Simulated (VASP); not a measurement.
Wanted: the native input for a VASP 6.6.1 run.

| Item | Value |
| --- | --- |
| Task | electric field gradients |
| Functional | PBE |
| Potentials or basis | VASP PAW PBE potentials, release 64 (Ag, Br) |
| Cutoff | 520 eV |
| k mesh | 10 × 10 × 10 |
| Occupations | fermi-dirac, width 0.05 eV |
| Spin | no spin polarisation |
| Dipole correction | no |
| Further INCAR settings | ALGO = Normal; EDIFF = 1e-08; NBANDS = 16 |

The structure of AgBr lies in POSCAR:

```
AgBr
1.0
    0.0000000000      3.2083006366      3.2083006366
    3.2083006366      0.0000000000      3.2083006366
    3.2083006366      3.2083006366      0.0000000000
Ag Br
1 1
Direct
    0.0000000000      0.0000000000      0.0000000000
    0.2500000000      0.2500000000      0.2500000000
```

Measurements of this composition are mostly on another form, of space group No. 225.

The cell isn't the ideal one: volume scaled by 1.05, PAW files.

One way to write it, as run:

INCAR

```
SYSTEM = AgBr
PREC = Accurate
ENCUT = 520
EDIFF = 1E-8
ISMEAR = -1
SIGMA = 0.05
LREAL = .FALSE.
LASPH = .TRUE.
NELM = 100
ALGO = Normal
ISIF = 2
LWAVE = .FALSE.
LCHARG = .FALSE.
GGA = PE
LEFG = .TRUE.
NBANDS = 16
```

KPOINTS

```
Automatic mesh
0
G
  10 10 10
  0 0 0
```

Potentials or basis: VASP PAW PBE potentials, release 64 (Ag, Br).

Run with:

```sh
$ cat potpaw_PBE.64/Ag/POTCAR potpaw_PBE.64/Br/POTCAR > POTCAR
$ mpirun -np 1 vasp_std > vasp.out
```

It gave:

* Pressure: -1.2 GPa
* Band gap on the k mesh: 1.18 eV, direct

Run time: 44 s on 1 thread of Intel(R) Xeon(R) Platinum 8488C (Sapphire Rapids), on a shared host, peak memory 0.23 GiB.
